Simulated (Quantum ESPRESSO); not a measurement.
Here is a Quantum ESPRESSO 7.5 calculation.

File pw.in:

```
&CONTROL
  calculation = 'scf'
  prefix = 'pwscf'
  outdir = './tmp'
  pseudo_dir = './pseudo'
  tprnfor = .true.
  disk_io = 'nowf'
/
&SYSTEM
  ibrav = 0
  nat = 2
  ntyp = 2
  ecutwfc = 92
  nbnd = 13
  input_dft = 'b3lyp'
  occupations = 'fixed'
  nqx1 = 1
  nqx2 = 1
  nqx3 = 1
  ecutfock = 184
  vdw_corr = 'grimme-d3'
  dftd3_version = 4
/
&ELECTRONS
  conv_thr = 1d-07
  electron_maxstep = 120
  mixing_beta = 0.5
  adaptive_thr = .true.
/
ATOMIC_SPECIES
O     15.9990 O.upf
Zr    91.2240 Zr.upf
CELL_PARAMETERS angstrom
   9.0000000000    0.0000000000    0.0000000000
   0.0000000000    9.0000000000    0.0000000000
   0.0000000000    0.0000000000   11.0000000000
ATOMIC_POSITIONS crystal
O      0.5005660000    0.5150270000    0.4272310000
Zr     0.5069460000    0.5048230000    0.5695550000
K_POINTS gamma
```

Potentials or basis: PseudoDojo 0.4 SR PBE stringent.

Command:

```console
$ OMP_NUM_THREADS=1 pw.x -in pw.in > pw.out
```

Problem. What does it give for the gap between the frontier levels?

Solution. 1.71 eV.

Caveat: this is a molecule in a periodic box, so the gap is that between its Kohn-Sham HOMO and LUMO and the box isn't a crystal.

The B3LYP+D3(BJ) single point behind this (2 atoms in its input) needed 1.9 min on one thread of AMD EPYC (Zen 3). The host was shared with other jobs.
